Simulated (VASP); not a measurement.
# BaZrO3 (Pm-3m) in VASP: a series of runs

Runs on BaZrO3. Level: PBE. Tasks: single point, relaxation of cell and atoms.

Program: VASP 6.6.1. These are calculated values, not measurements. Logs are shortened: lines on timing, memory, paths and dates and some standing lists are left out, and cuts for length are marked.

### 1 The crystal as given

Symmetry: Pm-3m, No. 221, cubic system. The conventional cell has a = 4.227 Å, b = 4.227 Å, c = 4.227 Å, α = 90.00°, β = 90.00°, γ = 90.00°. Ba (site symmetry m-3m) has 12 O at 2.99 Å as nearest neighbours. Zr (site symmetry m-3m) is surrounded by 6 O at 2.11 Å. O (site symmetry 4/mmm) has 2 Zr at 2.11 Å as nearest neighbours.

The cell was built by a generator and needn't be a form met in nature.

### 2 Single point, PBE

Input file INCAR:

```
PREC = Accurate
ENCUT = 520
EDIFF = 1E-6
ISMEAR = 0
SIGMA = 0.02
LREAL = False
LASPH = True
NELM = 100
ALGO = Normal
ISIF = 2
LWAVE = False
LCHARG = False
GGA = PE
NBANDS = 28
```

Input file KPOINTS:

```
regular mesh
0
Gamma
  6 6 6
```

Input file POSCAR:

```
BaZrO3
1.0
    4.2272125875      0.0000000000      0.0000000000
    0.0000000000      4.2272125875      0.0000000000
    0.0000000000      0.0000000000      4.2272125875
Ba Zr O
1 1 3
Direct
    0.0000000000      0.0000000000      0.0000000000
    0.5000000000      0.5000000000      0.5000000000
    0.5000000000      0.5000000000      0.0000000000
    0.0000000000      0.5000000000      0.5000000000
    0.5000000000      0.0000000000      0.5000000000
```

Potentials or basis: VASP PAW PBE potentials, release 64 (Ba_sv, Zr_sv, O).

The run is started by

```bash
$ cat potpaw_PBE.64/Ba_sv/POTCAR potpaw_PBE.64/Zr_sv/POTCAR potpaw_PBE.64/O/POTCAR > POTCAR
$ mpirun -np 1 vasp_std > vasp.out
```

OUTCAR:

```text
PREC = Accurate
   ENCUT = 520
   EDIFF = 1E-6
   ISMEAR = 0
   LREAL = False
   LASPH = True
   NELM = 100
   ISIF = 2
   GGA = PE

 ion  position               nearest neighbor table
   1  0.000  0.000  0.000-   3 2.99   4 2.99   5 2.99   4 2.99   5 2.99   3 2.99   4 2.99   4 2.99
                             3 2.99   5 2.99   5 2.99   3 2.99   2 3.66   2 3.66   2 3.66   2 3.66
   2  0.500  0.500  0.500-   3 2.11   4 2.11   5 2.11   3 2.11   5 2.11   4 2.11   1 3.66   1 3.66
                             1 3.66   1 3.66   1 3.66   1 3.66   1 3.66   1 3.66
   3  0.500  0.500  0.000-   2 2.11   2 2.11   1 2.99   1 2.99   1 2.99   1 2.99
   4  0.000  0.500  0.500-   2 2.11   2 2.11   1 2.99   1 2.99   1 2.99   1 2.99
   5  0.500  0.000  0.500-   2 2.11   2 2.11   1 2.99   1 2.99   1 2.99   1 2.99

  LATTYP: Found a simple cubic cell.
 ALAT       =     4.2272125875

  Lattice vectors:

 A1 = (   4.2272125875,   0.0000000000,   0.0000000000)
 A2 = (   0.0000000000,   4.2272125875,   0.0000000000)
 A3 = (   0.0000000000,   0.0000000000,   4.2272125875)

Analysis of symmetry for initial positions (statically):
=====================================================================
 Subroutine PRICEL returns:
 Original cell was already a primitive cell.

 Routine SETGRP: Setting up the symmetry group for a
 simple cubic supercell.

 Subroutine GETGRP returns: Found 48 space group operations
 (whereof 48 operations were pure point group operations)
 out of a pool of 48 trial point group operations.

The static configuration has the point symmetry O_h .

Analysis of symmetry for dynamics (positions and initial velocities):
=====================================================================
 Subroutine PRICEL returns:
 Original cell was already a primitive cell.

 Routine SETGRP: Setting up the symmetry group for a
 simple cubic supercell.

 Subroutine GETGRP returns: Found 48 space group operations
 (whereof 48 operations were pure point group operations)
 out of a pool of 48 trial point group operations.

The dynamic configuration has the point symmetry O_h .

 Subroutine INISYM returns: Found 48 space group operations
 (whereof 48 operations are pure point group operations),
 and found     1 'primitive' translations

----------------------------------------------------------------------------------------

                                     Primitive cell

  volume of cell :      75.5374

  direct lattice vectors                    reciprocal lattice vectors
     4.227212588  0.000000000  0.000000000     0.236562505  0.000000000  0.000000000
     0.000000000  4.227212588  0.000000000     0.000000000  0.236562505  0.000000000
     0.000000000  0.000000000  4.227212588     0.000000000  0.000000000  0.236562505

  length of vectors
     4.227212588  4.227212588  4.227212588     0.236562505  0.236562505  0.236562505

  position of ions in fractional coordinates (direct lattice)
     0.000000000  0.000000000  0.000000000
     0.500000000  0.500000000  0.500000000
     0.500000000  0.500000000  0.000000000
     0.000000000  0.500000000  0.500000000
     0.500000000  0.000000000  0.500000000

  ion indices of the primitive-cell ions
   primitive index   ion index
                 1           1
                 2           2
                 3           3
                 4           4
                 5           5

----------------------------------------------------------------------------------------

 KPOINTS: regular mesh

Automatic generation of k-mesh.
 Grid dimensions read from file:
 generate k-points for:    6    6    6

 Generating k-lattice:

  Cartesian coordinates                     Fractional coordinates (reciprocal lattice)
     0.039427084  0.000000000  0.000000000     0.166666667  0.000000000  0.000000000
     0.000000000  0.039427084  0.000000000     0.000000000  0.166666667  0.000000000
     0.000000000  0.000000000  0.039427084     0.000000000  0.000000000  0.166666667

  Length of vectors
     0.039427084  0.039427084  0.039427084

  Shift w.r.t. Gamma in fractional coordinates (k-lattice)
     0.000000000  0.000000000  0.000000000

 Subroutine IBZKPT returns following result:
 ===========================================

 Found     20 irreducible k-points:

 Following reciprocal coordinates:
            Coordinates               Weight
  0.000000  0.000000  0.000000      1.000000
  0.166667  0.000000  0.000000      6.000000
  0.333333  0.000000  0.000000      6.000000
  0.500000  0.000000  0.000000      3.000000
  0.166667  0.166667  0.000000     12.000000
  0.333333  0.166667  0.000000     24.000000
[... 12 lines left out ...]
  0.500000  0.500000  0.333333      6.000000
  0.500000  0.500000  0.500000      1.000000
   k-points           NKPTS =     20   k-points in BZ     NKDIM =     20   number of bands    NBANDS=     28
   number of dos      NEDOS =    301   number of ions     NIONS =      5
   total plane-waves  NPLWV =  32768
   dimension x,y,z NGX =    32 NGY =   32 NGZ =   32
   dimension x,y,z NGXF=    64 NGYF=   64 NGZF=   64
   ions per type =               1   1   3
   NGX,Y,Z   is equivalent  to a cutoff of  12.58, 12.58, 12.58 a.u.
   NGXF,Y,Z  is equivalent  to a cutoff of  25.17, 25.17, 25.17 a.u.
 SYSTEM =  unknown system
   PREC   = accura    normal or accurate (medium, high low for compatibility)
   ISTART =      0    job   : 0-new  1-cont  2-samecut
   ICHARG =      2    charge: 1-file 2-atom 10-const
   ISPIN  =      1    spin polarized calculation?
   LNONCOLLINEAR =      F non collinear calculations
   LSORBIT =      F    spin-orbit coupling
   LASPH  =      T    aspherical Exc in radial PAW
   ENCUT  =  520.0 eV  38.22 Ry    6.18 a.u.   7.86  7.86  7.86*2*pi/ulx,y,z
   NELM   =    100;   NELMIN=  2; NELMDL= -5     # of ELM steps
   EDIFF  = 0.1E-05   stopping-criterion for ELM
   LREAL  =      F    real-space projection
   EDIFFG = 0.1E-04   stopping-criterion for IOM
   NSW    =      0    number of steps for IOM
   IBRION =     -1    ionic relax: 0-MD 1-quasi-New 2-CG
   NFREE  =      0    steps in history (QN), initial steepest desc. (CG)
   ISIF   =      2    stress and relaxation
   ISYM   =      2    0-nonsym 1-usesym 2-fastsym
   POTIM  = 0.5000    time-step for ionic-motion
   TEBEG  =    0.0;   TEEND  =   0.0 temperature during run
   PSTRESS=    0.0 pullay stress
   NELECT =      40.0000    total number of electrons
   NUPDOWN=      -1.0000    fix difference up-down
   EMIN   =  10.00;   EMAX   =-10.00  energy-range for DOS
   EFERMI =   0.00;   METHOD = LEGACY
   ISMEAR =     0;   SIGMA  =   0.02  broadening in eV -4-tet -1-fermi 0-gaus
   EFERMI_NEDOS =   21; number of points for ismear=-14 and -15
   IALGO  =     38    algorithm
   IMIX   =      4    mixing-type and parameters
     AMIX     =   0.40;   BMIX     =  1.00
     AMIX_MAG =   1.60;   BMIX_MAG =  1.00
  volume/ion in A,a.u.               =      15.11       101.95
  Fermi-wavevector in a.u.,A,eV,Ry     =   1.324466  2.502877 23.867470  1.754210
  Thomas-Fermi vector in A             =   2.453998
   LORBIT       =      0    0 simple, 1 ext, 2 COOP (PROOUT), +10 PAW based schemes
   GGA     = PE    functional components
   LHFCALC =     F    Hartree Fock is set to
   AEXX    =    0.0000 exact exchange contribution
   IVDW    =     0    specifies the selected vdW correction
   LEPSILON=     F    determine dielectric tensor
   LRPA    =     F    only Hartree local field effects (RPA)
 non-spin polarized calculation
 Gauss-broadening in eV      SIGMA  =   0.02
  energy-cutoff  :      520.00
  volume of cell :       75.54
 maximum number of plane-waves:      2054
 NGX is ok and might be reduce to    32
   NGX = 15   NGY = 15   NGZ = 15

 number of electron      39.9999986 magnetization

 Free energy of the ion-electron system (eV)
  ---------------------------------------------------
  ext. energy  EPLUGINS =         0.00000000
  ---------------------------------------------------
  free energy    TOTEN  =       -41.72346249 eV

  energy without entropy =      -41.72346249  energy(sigma->0) =      -41.72346249

 E-fermi :   3.8014     XC(G=0): -10.6426

 val. band max:        3.6086895496   @ k =   0.5000   0.5000   0.5000
 cond. band min:       6.7409815392   @ k =   0.0000   0.0000   0.0000
 fundamental gap:      3.1322919896
 Fermi energy:         3.8014310725

 k-point     1 :       0.0000    0.0000    0.0000
  band No.  band energies     occupation
      1     -43.5703      2.00000
      2     -21.7869      2.00000
      3     -21.6975      2.00000
      4     -21.6975      2.00000
      5     -21.6975      2.00000
      6     -12.7182      2.00000
[... 20 lines left out ...]
     27      10.7878      0.00000
     28      10.7878      0.00000

 k-point     2 :       0.1667    0.0000    0.0000
  band No.  band energies     occupation
      1     -43.5696      2.00000
      2     -21.8697      2.00000
      3     -21.6960      2.00000
      4     -21.6960      2.00000
      5     -21.6577      2.00000
      6     -12.7179      2.00000
[... 20 lines left out ...]
     27      10.7883      0.00000
     28      11.6366      0.00000

 k-point     3 :       0.3333    0.0000    0.0000
  band No.  band energies     occupation
      1     -43.5682      2.00000
      2     -21.9927      2.00000
      3     -21.6930      2.00000
      4     -21.6930      2.00000
      5     -21.6165      2.00000
      6     -12.8065      2.00000
[... 20 lines left out ...]
     27      11.0943      0.00000
     28      11.1895      0.00000

 k-point     4 :       0.5000    0.0000    0.0000
  band No.  band energies     occupation
      1     -43.5674      2.00000
      2     -22.0480      2.00000
      3     -21.6915      2.00000
      4     -21.6915      2.00000
      5     -21.6003      2.00000
      6     -12.8591      2.00000
[... 20 lines left out ...]
     27      10.8160      0.00000
     28      11.9609      0.00000

 k-point     5 :       0.1667    0.1667    0.0000
  band No.  band energies     occupation
      1     -43.5689      2.00000
      2     -21.8866      2.00000
      3     -21.7528      2.00000
      4     -21.6945      2.00000
      5     -21.6274      2.00000
      6     -12.6679      2.00000
[... 20 lines left out ...]
     27      11.2172      0.00000
     28      11.5812      0.00000

 k-point     6 :       0.3333    0.1667    0.0000
  band No.  band energies     occupation
      1     -43.5674      2.00000
      2     -21.9710      2.00000
      3     -21.7609      2.00000
      4     -21.6916      2.00000
      5     -21.6177      2.00000
      6     -12.7000      2.00000
[... 339 lines left out ...]
      5     -21.6648      2.00000
      6     -11.9833      2.00000
[... 20 lines left out ...]
     27      11.7563      0.00000
     28      11.7563      0.00000

 k-point    18 :       0.5000    0.3333    0.3333
  band No.  band energies     occupation
      1     -43.5632      2.00000
      2     -21.9189      2.00000
      3     -21.8539      2.00000
      4     -21.8523      2.00000
      5     -21.6773      2.00000
      6     -11.9260      2.00000
[... 20 lines left out ...]
     27      11.7154      0.00000
     28      12.3856      0.00000

 k-point    19 :       0.5000    0.5000    0.3333
  band No.  band energies     occupation
      1     -43.5625      2.00000
      2     -21.9056      2.00000
      3     -21.9056      2.00000
      4     -21.8512      2.00000
      5     -21.6810      2.00000
      6     -11.8353      2.00000
[... 20 lines left out ...]
     27      11.9699      0.00000
     28      12.7009      0.00000

 k-point    20 :       0.5000    0.5000    0.5000
  band No.  band energies     occupation
      1     -43.5617      2.00000
      2     -21.9036      2.00000
      3     -21.9036      2.00000
      4     -21.9036      2.00000
      5     -21.6730      2.00000
      6     -11.5766      2.00000
[... 20 lines left out ...]
     27      12.5849      0.00000
     28      12.5849      0.00000

------------------------ aborting loop because EDIFF is reached ----------------------------------------

  FORCE on cell =-STRESS in cart. coord.  units (eV):
  Direction    XX          YY          ZZ          XY          YZ          ZX
  --------------------------------------------------------------------------------------
  -------------------------------------------------------------------------------------
  Total        0.4426583      0.4426583      0.4426583     -0.0000000     -0.0000000      0.0000000
  in kB        9.3889488      9.3889488      9.3889488     -0.0000000     -0.0000000      0.0000000
  external PRESSURE =       9.3889488 kB  Pullay stress =       0.0000000 kB

 VOLUME and BASIS-vectors are now :
 -----------------------------------------------------------------------------
  energy-cutoff  :      520.00
  volume of cell :       75.54
      direct lattice vectors                 reciprocal lattice vectors
     4.227212588  0.000000000  0.000000000     0.236562505  0.000000000  0.000000000
     0.000000000  4.227212588  0.000000000     0.000000000  0.236562505  0.000000000
     0.000000000  0.000000000  4.227212588     0.000000000  0.000000000  0.236562505

 POSITION                                       TOTAL-FORCE (eV/Angst)
 -----------------------------------------------------------------------------------
      0.00000      0.00000      0.00000         0.000000      0.000000      0.000000
      2.11361      2.11361      2.11361         0.000000      0.000000      0.000000
      2.11361      2.11361      0.00000         0.000000      0.000000      0.000000
      0.00000      2.11361      2.11361         0.000000      0.000000      0.000000
      2.11361      0.00000      2.11361         0.000000      0.000000      0.000000
 -----------------------------------------------------------------------------------
    total drift:                                0.000000     -0.000000     -0.000000

  FREE ENERGIE OF THE ION-ELECTRON SYSTEM (eV)
  ---------------------------------------------------
  free  energy   TOTEN  =       -41.7234624936 eV

  energy  without entropy=      -41.7234624936  energy(sigma->0) =      -41.72346249
```

Wall time 25 s (1 thread of Intel Xeon Platinum 8488C (Sapphire Rapids), shared host); peak memory 0.19 GiB.

Results:

```
Free energy            : -41.7235 eV
Pressure               : 0.9 GPa
Band gap on the k mesh : 3.13 eV, indirect (least direct gap 3.38 eV)
```

Caveat: spin-orbit coupling is left out, which moves the levels of the heavy elements. A k mesh can miss the band edges.

(Part 1 of 2 ends here.)
